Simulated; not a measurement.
The calculation used DFT PBE, scalar-relativistic, plane waves, PAW. All cells share a 420 eV cutoff and Γ-centred k meshes spaced about 0.3 Å⁻¹ or finer (0.25 for metals, 2π included). No spin polarisation.

Relaxed structures of Al₃BP₄, with energies over the first row. Coordination counts P atoms around Al and B (those within 1.25 times the shortest such distance or 1.15 times the sum of covalent radii, 1.27 where that leaves under three; a plus sign parts nearer from farther groups).

```
#    form                                  sites  V (Å³/atom)  coordination  ΔE (meV/atom)
1  Pmn2_1          Al 2a, 4b; B 2a; P 2a, 4b, 2a         18.3     Al 4, B 4              0
2   I-42m                  Al 4d, 2b; B 2a; P 8i         18.3     Al 4, B 4              8
3   P-43m                      Al 3c; B 1a; P 4e         18.4     Al 4, B 4             55
4   P-4m2              Al 2f, 1d; B 1a; P 2g, 2g         18.4     Al 4, B 4             78
5     R3m  Al 3a, 3a, 3a; B 3a; P 3a, 3a, 3a, 3a         18.6   Al 4, B 1+3             96
```

A further structure, relaxed alike:

```xyz
8
Lattice="3.6879 0.0000 0.0000 0.0000 7.4750 0.0000 0.0000 0.0000 5.3316" Properties=species:S:1:pos:R:3 pbc="T T T"
Al    0.0000    2.0135    0.0098
Al    1.8439    0.0000    2.6559
Al    0.0000    5.4615    0.0098
B     1.8439    3.7375    2.7201
P     1.8439    2.0916    3.8777
P     0.0000    0.0000    1.2108
P     1.8439    5.3835    3.8777
P     0.0000    3.7375    1.6328
```

Question: Place it among the others.

Answer: It falls between rows 2 and 3, 41 meV/atom above row 1, with space group Pmm2 (No. 25) and 18.4 Å³/atom. Counting P atoms around Al and B, this cell and row 1 both have Al 4, B 4. Al on a site of symmetry m has 4 P at 2.34–2.37 Å; around Al on a site of symmetry mm2 lie 4 P at 2.34–2.42 Å; B has 2 P at 2.01 Å and 2 P at 2.14 Å; P on a site of symmetry m has 1 B at 2.01 Å and 3 Al at 2.36–2.42 Å; 2 more sites not described.

With atoms moved at random, row 1, row 2 and the further cell came back. Row 3, row 4 and row 5 had no clear such test and can be saddle points.

Wall times, where recorded: PBE cell relaxation (6 runs, 8 to 16 atoms), 17 s to 2.5 min each on one thread; PBE phonon run, 6.2 min on 3 threads. They ran on Intel Xeon 6975P-C (Granite Rapids). Launch command of the longest: `dft run input.yaml --threads 3 --pin off --max-ram 7680MiB --backend cpu --events-out ev --progress --plain --runs-dir out`. The times give a sense of scale, and aren't a controlled comparison. The hosts were shared, and the program was a development build.
